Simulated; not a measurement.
## Formation energy of PaC in the rocksalt structure

Method: r²SCAN, scalar-relativistic; collinear spin; PAW, 500 eV, 12×12×12 k-mesh, Gaussian smearing of 0.05 eV; PAW files: the program's generated set soft_2.

The start was a prototype's sites filled with these elements, not a measured cell.

The structure is cubic, space group Fm-3m (No. 225). The conventional cell has a = 5.089 Å, b = 5.089 Å, c = 5.089 Å, α = 90.00°, β = 90.00°, γ = 90.00°. Pa (site symmetry m-3m) has 6 C at 2.54 Å as nearest neighbours. C (site symmetry m-3m) is surrounded by 6 Pa at 2.54 Å. (Shells end 15 % past the nearest neighbour.)

The elements were computed in their standard states with the same datasets, cutoff and functional (metals past bismuth relaxed, though not below 94.5 % of their measured volumes, the rest of the way estimated from pressure and bulk modulus). Absolute energies hang on the potentials; compare differences alone.

Energy of the relaxed cell (2 atoms, smearing extrapolated to zero): -13910.386 eV. Elements, in eV/atom: Pa -13657.573, C -251.670.

Problem. What is the formation energy?

Solution. [-13910.386 − (1 × -13657.573 + 1 × -251.670)] / 2 = -0.57 eV/atom, or -55 kJ per mole of atoms.

The value is for 0 K, without zero-point energy. A negative value shows stability against the elements alone, not against other compounds or structures.

With 17 valence electrons in the calculation's cell and no magnetic order, the bands, two electrons each, can't all be full or empty: band theory demands a metal. (Only strong correlation, outside this picture, could make a Mott insulator of it.)

The equation of state has an unusual shape (B0′ outside 2.8 to 7.5), so B0 is less sure. No spin–orbit coupling, a notable omission for heavy elements. The run wasn't fully tested for a lower electronic state.

Time and hardware: 6 of the runs behind this (inputs of 2 atoms) needed 5.7 to 12 s of wall time each (median 7.9 s), on 2 threads (processor not recorded). The program was a development build.
